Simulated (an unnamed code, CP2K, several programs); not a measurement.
Energy against volume for CuYS2, ordered on the rocksalt lattice (R-3m) with 4 atoms a cell, at fixed shape and fractional coordinates, computed by several methods (PBE and r2SCAN, where shown, with plane waves in the unnamed code); the cell shown is that of r2SCAN. With free coordinates or axes held, a curve is too stiff, and on another method's shape its minimum isn't the method's own volume. The symmetry is R-3m (No. 166, trigonal); conventional cell a = 3.896 Å, c = 17.355 Å, 19.02 Å³ an atom. Cu has 6 S at 2.62 Å; Y has 6 S at 2.73 Å; S has 3 Cu at 2.62 Å and 3 Y at 2.73 Å. (Calculated; spin-unpolarised; the phase may be known or hypothetical.) Energies count from each curve's lowest point; fits are third-order Birch-Murnaghan.

```yaml
crystal:
  lattice:
    - [1.94825, 1.12482, 5.78512]
    - [-1.94825, 1.12482, 5.78512]
    - [0.00000, -2.24964, 5.78512]
  atoms:
    - { symbol: Cu, position: [0.00000, 0.00000, 0.00000] }
    - { symbol: Y, position: [0.50000, 0.50000, 0.50000] }
    - { symbol: S, position: [0.25566, 0.25566, 0.25566] }
    - { symbol: S, position: [0.74434, 0.74434, 0.74434] }
```

r2SCAN, on the shape of its own relaxed cell:

| V (Å³/atom) | E (meV/atom) |
| --- | --- |
| 17.876 | 21.63 |
| 18.446 | 5.14 |
| 19.017 | 0.00 |
| 19.587 | 4.56 |
| 20.158 | 17.39 |

V₀ = 19.02 Å³ an atom and B₀ = 90 GPa.

light PBE (260 eV and a coarse mesh), on the shape of the cell shown:

| V (Å³/atom) | E (meV/atom) |
| --- | --- |
| 17.495 | 61.16 |
| 18.256 | 29.78 |
| 19.017 | 0.00 |
| 19.777 | 17.64 |
| 20.538 | 30.24 |
| 21.299 | 58.10 |

The points scatter about the fit by more than 0.3 meV an atom, since at so low a cutoff the number of plane waves jumps with the volume, so no fit is quoted.

PBE, on the shape of its own relaxed cell:
```
V (Å³/atom)  E (meV/atom)
     17.979         20.45
     18.553          4.87
     19.127          0.00
     19.700          4.26
     20.274         16.30
```
V₀ = 19.13 Å³ an atom and B₀ = 85 GPa.

PBE/SZV (CP2K), on the shape of the cell shown:

| V (Å³/atom) | E (meV/atom) |
| --- | --- |
| 16.735 | 45.60 |
| 17.876 | 0.00 |
| 19.017 | 13.81 |
| 20.158 | 69.15 |
| 21.299 | 154.09 |

V₀ = 18.13 Å³ an atom and B₀ = 121 GPa.

Question: PBE/DZVP (CP2K), on the shape of the cell shown, gives
```
V (Å³/atom)  E (meV/atom)
     16.735        102.50
     17.876         25.11
     19.017          0.00
     20.158         12.44
     21.299         52.46
```
What equilibrium volume and bulk modulus follow?

Answer: V₀ = 19.15 Å³ an atom and B₀ = 85 GPa.

Wall-clock times with 4 atoms in the input, where recorded: PBE single point in the unnamed code (11 runs), 0.53 to 1.3 s each; r2SCAN single point in the unnamed code (5 runs), 3.3 to 3.6 s each. They ran on 2 threads of Intel Xeon Platinum 8488C (Sapphire Rapids). The hosts were shared with other jobs. The unnamed code was a development build.
